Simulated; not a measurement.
## 6 guesses for ScSn3Se and where they end

The calculation used an electronic-structure code, DFT PBE, scalar-relativistic, plane waves, PAW. Settings: cutoff 420 eV, Γ-centred meshes spaced at most about 0.3 Å⁻¹, and about 0.25 Å⁻¹ or finer for metals (2π included), Gaussian smearing. No spin polarisation in the final relaxations.

Each guess was relaxed in cell and atoms at zero pressure, within the symmetry of its start. These are static total energies at zero pressure. Coordination counts Sc or Sn atoms around Se (for each partner element, those within 1.25 times its shortest distance or 1.15 times the sum of covalent radii, where it is the nearest in units of that sum or under 1.3; a plus sign parts groups by distance over the sum of covalent radii; the shortest distance is added where it exceeds 1.18 times the sum of covalent radii).

| guess | made from | start group | V start (Å³/atom) | end group | V end (Å³/atom) | coordination at the end | gap on mesh (eV) | E over the lowest end (meV/atom) |
| --- | --- | --- | --- | --- | --- | --- | --- | --- |
| 1 | YbBRh3 type | Pm-3m | 26.5 | Pm-3m (antiperovskite) | 32.0 | Se 6 | 0 | 793 |
| 2 | random cell | Pm-3m | 31.5 | ? | ? | ? | ? | ? |
| 3 | CsPbCl3 type | R32 | 28.3 | R32 | 32.3 | Se 6 | 0 | 604 |
| 4 | random cell | P6/mmm | 26.9 | P6/mmm | 33.4 | Se 2 | 0 | 196 |
| 5 | random cell | P-6m2 | 28.6 | P-6m2 | 26.6 | Se 3+6 | 0 | 0 |
| 6 | NdBPt3 type | P4mm | 25.5 | P4mm | 29.4 | Se 5 | 0 | 256 |

Guess 2 as it starts:

```cif
data_structure
_symmetry_space_group_name_H-M 'P 1'
_symmetry_Int_Tables_number 1
_cell_length_a 5.4015
_cell_length_b 5.4015
_cell_length_c 5.4015
_cell_angle_alpha 90.000
_cell_angle_beta 90.000
_cell_angle_gamma 90.000
_cell_volume 157.59
loop_
_atom_site_label
_atom_site_type_symbol
_atom_site_fract_x
_atom_site_fract_y
_atom_site_fract_z
_atom_site_occupancy
Sc1 Sc 0.50000 0.50000 0.50000 1
Sn1 Sn 0.00000 0.50000 0.50000 1
Sn2 Sn 0.50000 0.00000 0.50000 1
Sn3 Sn 0.50000 0.50000 0.00000 1
Se1 Se 0.00000 0.00000 0.00000 1
```

Question: Predict the end of this guess and its energy over the lowest end.

Answer: It ends in the antiperovskite type, space group Pm-3m (No. 221), with a = 5.563 Å, 34.4 Å³/atom and no gap. It lies 0.85 eV/atom over the lowest end, above guess 1 and so the highest of the set. Counting Sc or Sn atoms around Se, this end has Se 12 from 3.9 Å and the lowest (guess 5) has Se 3+6.

```
Sc Sn Se
1.0
     5.56338    0.00000    0.00000
     0.00000    5.56338    0.00000
     0.00000    0.00000    5.56338
Sc Sn Se
1 3 1
Direct
  0.50000 0.50000 0.50000
  0.00000 0.50000 0.50000
  0.50000 0.00000 0.50000
  0.50000 0.50000 0.00000
  0.00000 0.00000 0.00000
```

The zero of energy is the elements' standard structures at the same level; no fitted shifts are applied. The references include grey tin.

Question: Is the lowest end bound against the elements?

Answer: Yes: its formation energy is −0.40 eV/atom. A negative formation energy is needed for stability but isn't enough: competing phases decide.

The reference form of Se is held partly by dispersion forces, which this level lacks. Cells relaxed within their symmetry can be saddle points. A lower structure may well exist outside this small set. Some structure types and database cells were kept out of the candidates from the start, so a known form may be missing.

Timing: 6 of the runs behind this (PBE cell relaxation; inputs of 5 atoms) took 50 s to 4.7 min of wall time each (median 2.5 min), on one thread of AMD EPYC 7R43 (Zen 3). Launch command: `dft run input.yaml --threads 1 --pin off --max-ram 2560MiB --backend cpu --events-out ev --progress --plain --runs-dir out`. The hosts were shared with other jobs. The program was a development build.
